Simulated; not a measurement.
**Surface calculation: fcc Cu (100), 6 layers**

The slab is cut from the fcc crystal, the stable phase, as relaxed on PAW files (11.95 Å³/atom), with 16 Å of vacuum and a dipole correction:

```xyz
6
Lattice="2.5665 0.0000 0.0000 0.0000 2.5665 0.0000 0.0000 0.0000 25.0740" Properties=species:S:1:pos:R:3 pbc="T T T"
Cu    0.6416    0.6416    8.0000
Cu    1.9249    1.9249    9.8148
Cu    0.6416    0.6416   11.6296
Cu    1.9249    1.9249   13.4444
Cu    0.6416    0.6416   15.2592
Cu    1.9249    1.9249   17.0740
```

Level of theory: DFT with PBE, scalar-relativistic, in the program; a Γ-centred 14×14×1 k mesh, Fermi–Dirac smearing of 0.1 eV, no spin polarisation. LAPW: all electrons, basis error target 1 meV/atom; PAW: frozen-core files, cutoff 420 eV.

The bulk energy comes from a cell in the slab's orientation on a 14×14×10 mesh. The surface energy is (E(slab) − N·E(bulk))/2A at zero smearing, the mean of both faces; thin slabs carry quantum-size effects.

Task: As cut, the LAPW slab lies 1.239 eV above 6 atoms of bulk. What surface energy is that?

Result: Over two faces of 6.59 Å² it is 94.0 meV/Å², and times 16.02 J/m² per eV/Å² that gives γ = 1.507 J/m².

```tsv
method	γ as cut (J/m²)	γ relaxed (J/m²)	Φ as cut (eV)	Φ relaxed (eV)
LAPW	1.507	1.491	4.53	4.51
```

Task: How do the spacings between the planes relax?

Result: From the bottom face up: d12 -3.2 % of 1.815 Å, d23 +0.2 % of 1.815 Å, d34 0.0 % of 1.815 Å, d45 +0.2 % of 1.815 Å, d56 -3.2 % of 1.815 Å.

Task: A field of 0.2 V/Å is applied along the normal, atoms held. What follows?

Result: LAPW finds an induced dipole of 0.0876 e·Å a cell (PAW 0.0876), that is 12.03 Å for 4πα over the area, against 8.97 Å between the outer atoms.

Task: A 2p core hole is made on one atom of each kind in every 1×1 cell (PAW hole dataset, neutral cell, valence without spin). What does it cost by layer?

Result: layer 1 936.38 eV, layer 2 936.60 eV, layer 3 936.58 eV. Shifts between layers mean more than the absolute values, and a whole layer of holes screens otherwise than one hole.

Task: In the relaxed 1×1 cell, replace the outer, then the middle Cu by Zn, which changes a whole layer. What shift does this Z+1 picture give?

Result: E(outer) − E(middle) = -0.16 eV by LAPW and -0.16 eV by PAW; a positive value puts the surface line at higher binding energy.

Timing: 13 timed runs behind this (inputs of 2 to 6 atoms) took 2 s to 2.2 min of wall time each (median 82 s), on 2 threads of Intel Xeon Platinum 8488C (Sapphire Rapids). Launch command: `dft run input.yaml --threads 2 --pin off --max-ram 4096MiB --backend cpu --events-out ev --progress --plain --runs-dir out`. The hosts were shared with other jobs. The program was a development build.
